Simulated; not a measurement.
**Structure search for CsNa₄Mg₃**

Level of theory: DFT PBE, scalar-relativistic, plane waves, PAW. Settings: cutoff 420 eV, Γ-centred meshes spaced at most about 0.3 Å⁻¹, and about 0.25 Å⁻¹ or finer for metals (2π included), Gaussian smearing. No spin polarisation.

The zero of energy is the elements' standard structures at the same level; no fitted shifts are applied.

Temperature and zero-point effects are left out. The comparison covers the computed candidates alone. The k mesh leaves some 4 meV/atom of noise in the energy of each metallic cell.

Invented guesses were relaxed alike, and ends that match in structure were merged. ΔE counts from the first row. Coordination counts all near atoms (those within 1.25 times the shortest distance at each site; a plus sign parts nearer from farther groups; a slash parts the counts of unlike sites).

```
#                                        reached from  type and space group  atoms  Å³/atom                   coordination  ΔE (meV/atom)  gap on mesh (eV)
1  a relaxed cell, shaken at random and relaxed again           P-1 (No. 2)      8     39.8        Cs 12, Na 6/9, Mg 11/12              0              0.00
2                                 AlCr3B4 type (Pmmm)         Pmmm (No. 47)      8     36.4      Cs 2+10, Na 11, Mg 8+4/14             58              0.00
3                                         random cell      P6/mmm (No. 191)      8     42.4          Cs 12+6, Na 4, Mg 6/8             91              0.00
4                               CrFe3Sb4 type (P-3m1)       P-3m1 (No. 164)      8     47.4  Cs 2, Na 7+3/10+3, Mg 1+3/2+6            107              0.00
5                                         random cell        R-3m (No. 166)      8     36.4            Cs 12, Na 12, Mg 12            115              0.00
6                              BaMg4Si3 type (P4/mmm)      P4/mmm (No. 123)      8     42.0       Cs 8+8, Na 4+5, Mg 1+4/8            116              0.00
7                                         random cell       Im-3m (No. 229)      8     36.2         Cs 8+6, Na 8+6, Mg 8+6            120              0.00
```

The lowest: Space group P-1 (No. 2), triclinic, a = 4.481 Å, b = 5.886 Å, c = 13.282 Å, α = 79.9°, β = 80.4°, γ = 68.1°. Around Cs lie 6 Na at 4.41–4.50 Å, 2 Cs at 4.48 Å and 4 Na at 4.83 Å; Na on its first site is surrounded by 3 Na at 3.34–3.40 Å, 3 Mg at 3.45–3.60 Å, 3 Cs at 4.41–4.50 Å and 2 Na at 4.48 Å; Na on its second site has 3 Na at 3.34–3.40 Å, 6 Mg at 3.39–3.53 Å, 2 Na at 4.48 Å and 2 Cs at 4.83 Å; Mg on a site of symmetry 1 is surrounded by 5 Mg at 3.13–3.43 Å and 6 Na at 3.41–3.53 Å; around Mg on a site of symmetry -1 lie 6 Mg at 3.24–3.43 Å, 4 Na at 3.39–3.40 Å and 2 Na at 3.60 Å. Its energy over the elements is +0.10 eV/atom. It can't be a ground state, since the elements alone are lower. An observed structure of this formula, if there is one, may be missing.

Space group P-1 (No. 2). a = 4.481 Å, b = 5.886 Å, c = 13.282 Å, α = 79.91°, β = 80.44°, γ = 68.11°
```csv
atom,site,symmetry,x,y,z
Cs,1d,-1,0.5000,0.0000,0.0000
Na,2i,1,0.7004,0.3561,0.2392
Na,2i,1,0.0369,0.2477,0.6772
Mg,2i,1,0.2231,0.1257,0.4281
Mg,1h,-1,0.5000,0.5000,0.5000
```

The second: Space group Pmmm (No. 47), orthorhombic, a = 3.473 Å, b = 5.568 Å, c = 15.053 Å. Cs is surrounded by 2 Cs at 3.47 Å, 2 Na at 4.12 Å and 8 Mg at 4.33 Å; Na on its first site is surrounded by 5 Na at 3.20–3.47 Å and 6 Mg at 3.56–3.65 Å; Na on its second site is surrounded by 4 Na at 3.32–3.47 Å, 4 Mg at 3.53 Å, 2 Mg at 3.83 Å and 1 Cs at 4.12 Å; around Mg on a site of symmetry mmm lie 2 Mg at 3.47 Å and 12 Na at 3.65–3.83 Å; 1 more site not described. Counting all near atoms, the first has Cs 12, Na 6/9, Mg 11/12 and the second has Cs 2+10, Na 11, Mg 8+4/14. Cells relaxed within their symmetry can be saddle points.

Space group Pmmm (No. 47). a = 3.473 Å, b = 5.568 Å, c = 15.053 Å, α = 90.00°, β = 90.00°, γ = 90.00°
```json
{"atom": "Cs", "site": "1h", "symmetry": "mmm", "x": "0.5000", "y": "0.5000", "z": "0.5000"}
{"atom": "Na", "site": "2s", "symmetry": "mm2", "x": "0.5000", "y": "0.0000", "z": "0.1062"}
{"atom": "Na", "site": "2t", "symmetry": "mm2", "x": "0.5000", "y": "0.5000", "z": "0.2265"}
{"atom": "Mg", "site": "1e", "symmetry": "mmm", "x": "0.0000", "y": "0.5000", "z": "0.0000"}
{"atom": "Mg", "site": "2q", "symmetry": "mm2", "x": "0.0000", "y": "0.0000", "z": "0.3125"}
```

Some types were kept out of the candidates beforehand, so the set may lack a known form.
